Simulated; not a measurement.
Level of theory: DFT PBE, scalar-relativistic, plane waves, PAW. All cells share a 420 eV cutoff and Γ-centred k meshes spaced at most about 0.3 Å⁻¹ (about 0.25 or finer for metals, 2π included). No spin polarisation.

These are static total energies at zero pressure.

Two relaxed structures of Ir3Ru2:

A.

```
Ru Ir
1.0
     2.73890    0.00000    0.00000
    -1.36945    2.37196    0.00000
     0.00000    0.00000   21.89173
Ru Ir
4 6
Direct
  0.00000 0.00000 0.50000
  0.33333 0.66667 0.00000
  0.33333 0.66667 0.19917
  0.33333 0.66667 0.80083
  0.00000 0.00000 0.09946
  0.00000 0.00000 0.29778
  0.00000 0.00000 0.70222
  0.00000 0.00000 0.90054
  0.33333 0.66667 0.40133
  0.33333 0.66667 0.59867
```

B.

```
Ru Ir
1.0
     2.73931    0.00000    0.00000
    -1.36965    2.37231    0.00000
     0.00000    0.00000   21.90203
Ru Ir
4 6
Direct
  0.00000 0.00000 0.89950
  0.00000 0.00000 0.10050
  0.33333 0.66667 0.19626
  0.33333 0.66667 0.80374
  0.00000 0.00000 0.29533
  0.00000 0.00000 0.50000
  0.00000 0.00000 0.70467
  0.33333 0.66667 0.00000
  0.33333 0.66667 0.39797
  0.33333 0.66667 0.60203
```

Question: Which arrangement of the elements on these sites is preferred, and by what margin?

Answer: A is lower, by 22 meV/atom. The two share one framework of sites and differ in which element sits where. A has Ru and Ir ordered on hcp sites, space group P-6m2 (No. 187), 14.2 Å³/atom and no gap on its mesh; B has Ru and Ir ordered on hcp sites, space group P-6m2 (No. 187), 14.2 Å³/atom and no gap. Counting all near atoms (those within 1.25 times the shortest distance at each site), A and B both have Ru 12, Ir 12. In A, Ru on a site of symmetry -6m2 has 6 Ir at 2.68 Å and 6 Ru at 2.74 Å; Ru on a second site of symmetry -6m2 is surrounded by 6 Ir at 2.69 Å and 6 Ru at 2.74 Å; Ir on its first site is surrounded by 6 Ru at 2.69–2.70 Å and 6 Ir at 2.74 Å; 3 more sites not described. In B, Ru on its first site has 9 Ru at 2.63–2.74 Å and 3 Ir at 2.71 Å; Ru on its second site has 9 Ru at 2.63–2.74 Å and 3 Ir at 2.68 Å; Ir on a site of symmetry 3m is surrounded by 3 Ru at 2.68 Å and 9 Ir at 2.74–2.75 Å; 3 more sites not described. Both come from invented guesses. Shaken at random and relaxed again, A came back. Shaken at random and relaxed again, B came back.

For metals, differences of a few meV/atom aren't resolved. These runs have no spin–orbit coupling, which can matter for Ir.
